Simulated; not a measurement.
Theory: DFT PBE, scalar-relativistic, plane waves, PAW. All cells share a 420 eV cutoff and Γ-centred k meshes spaced at most about 0.3 Å⁻¹ (about 0.25 or finer for metals, 2π included). No spin polarisation.

Energies over the elements count from the elements' standard structures at the same level (N₂ as a molecule), with no fitted energy shifts.

These are static total energies at zero pressure. The comparison covers the computed candidates alone. The cell is a metal run without spin; a magnetic state may lie lower.

A search for Ca₄Si₃N gave 5 distinct relaxed structures. Coordination counts Ca or Si atoms around N (for each partner element, those within 1.25 times its shortest distance or 1.15 times the sum of covalent radii, where it is the nearest in units of that sum or under 1.3). Cells relaxed within their symmetry can be saddle points.

Task: Which structure of Ca₄Si₃N came out lowest?

Result: The one with space group P4mm (No. 99), reached from: Fe4Te3S type (P4mm). It has a = 4.985 Å, c = 7.421 Å, 23.0 Å³/atom, no gap on the mesh. Ca on its first site is surrounded by 6 Si at 2.99–3.12 Å; Ca on its second site is surrounded by 2 N at 2.51 Å and 6 Si at 3.14–3.26 Å; Si on its first site has 1 N at 1.69 Å, 8 Ca at 3.12–3.18 Å and 4 Si at 3.53 Å; around N lie 1 Si at 1.69 Å and 4 Ca at 2.51 Å; 2 more sites not described. Its energy over the elements is −0.44 eV/atom. Whether it is stable depends on the other phases of the system, which aren't compared here. An observed structure of this formula, if there is one, may be missing.

```
Ca Si N
1.0
     4.98469    0.00000    0.00000
     0.00000    4.98469    0.00000
     0.00000    0.00000    7.42091
Ca Si N
4 3 1
Direct
  0.50000 0.00000 0.97323
  0.50000 0.00000 0.45350
  0.00000 0.50000 0.97323
  0.00000 0.50000 0.45350
  0.50000 0.50000 0.72014
  0.00000 0.00000 0.19609
  0.00000 0.00000 0.73728
  0.50000 0.50000 0.49303
```

Task: How much higher is the Pmm2 structure with 21.4 Å³/atom and coordination N 9 (reached from: a cell proposed by chemical analogy)?

Result: 103 meV/atom. It has no gap on its mesh. It holds Si–Si chains (shortest 2.41 Å).

Task: How much higher is the I4/mcm structure with 26.3 Å³/atom and coordination N 4 (reached from: a cell proposed by chemical analogy)?

Result: 252 meV/atom. It has no gap on its mesh. It holds Si–Si pairs (shortest 2.19 Å).

Some structure types and database cells were kept out of the candidates from the start, so a known form may be missing.
